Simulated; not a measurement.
# Thermal properties of CdH$_{2}$O$_{2}$ from its phonons

All numbers below come from DFT PBE, scalar-relativistic, plane waves, PAW. Settings: 420 eV plane-wave cutoff, Γ-centred 12×12×6 mesh, fixed occupations. No spin polarisation. Phonons by linear response, acoustic sum rule imposed.

Equilibrium structure at this level:
```
CELL_PARAMETERS angstrom
3.57534 0.00000 0.00000
-1.78767 3.09634 0.00000
0.00000 0.00000 4.82767
ATOMIC_POSITIONS crystal
Cd 0.00000 0.00000 0.50000
H 0.33333 0.66667 0.93005
H 0.66667 0.33333 0.06995
O 0.33333 0.66667 0.72853
O 0.66667 0.33333 0.27147
```

The cell was found from a structure generator's guess, not taken from experiment. The q mesh is coarse, so values between its points are rough. No dispersion correction is applied, so modes and constants that involve weak contacts between layers, chains or molecules come out too soft.

Force constants from linear response on a 2×2×2 q mesh, interpolated to a fine mesh.

Phonon density of states, in bins of 100 cm⁻¹:
| bin centre (cm⁻¹) | share of modes (%) |
| --- | --- |
| -50 | 0.1 |
| 50 | 12.9 |
| 150 | 9.5 |
| 250 | 23.7 |
| 350 | 15.6 |
| 450 | 5.2 |
| 550 | 5.3 |
| 650 | 1.8 |
| 750 | 10.3 |
| 850 | 2.5 |
| 950 | 0.0 |
| 1050 | 0.0 |
| 1150 | 0.0 |
| 1250 | 0.0 |
| 1350 | 0.0 |
| 1450 | 0.0 |
| 1550 | 0.0 |
| 1650 | 0.0 |
| 1750 | 0.0 |
| 1850 | 0.0 |
| 1950 | 0.0 |
| 2050 | 0.0 |
| 2150 | 0.0 |
| 2250 | 0.0 |
| 2350 | 0.0 |
| 2450 | 0.0 |
| 2550 | 0.0 |
| 2650 | 0.0 |
| 2750 | 0.0 |
| 2850 | 0.0 |
| 2950 | 0.0 |
| 3050 | 0.0 |
| 3150 | 0.0 |
| 3250 | 0.0 |
| 3350 | 0.0 |
| 3450 | 0.0 |
| 3550 | 0.0 |
| 3650 | 13.3 |

(1) Give the zero-point energy per atom.

(2) How large are the vibrational entropy and heat capacity at 300 K?

(3) Tabulate them against temperature.

Results:

(1) 145.1 meV.

(2) S = 2.39 k_B and C_V = 2.03 k_B per atom, 68 % of the Dulong–Petit value.

(3)
```csv
T (K),F_vib (meV/atom),S (k_B/atom),C_V (k_B/atom)
100,142.4,0.74,0.94
200,132.1,1.64,1.66
300,114.6,2.39,2.03
400,91.2,3.01,2.23
500,63.0,3.52,2.35
600,30.8,3.95,2.42
700,-4.9,4.33,2.47
800,-43.7,4.66,2.51
900,-85.2,4.96,2.55
1000,-129.2,5.23,2.59
```

The PBE phonon run behind this took 12 min of wall time on 3 threads of Intel Xeon at 2.5 GHz (Skylake/Cascade Lake), with a peak memory of 1.4 GiB. Launch command: `dft run input.yaml --threads 3 --pin off --max-ram 7680MiB --backend cpu --events-out ev --progress --plain --runs-dir out`. The host was shared, so the time is rough. The program was a development build.
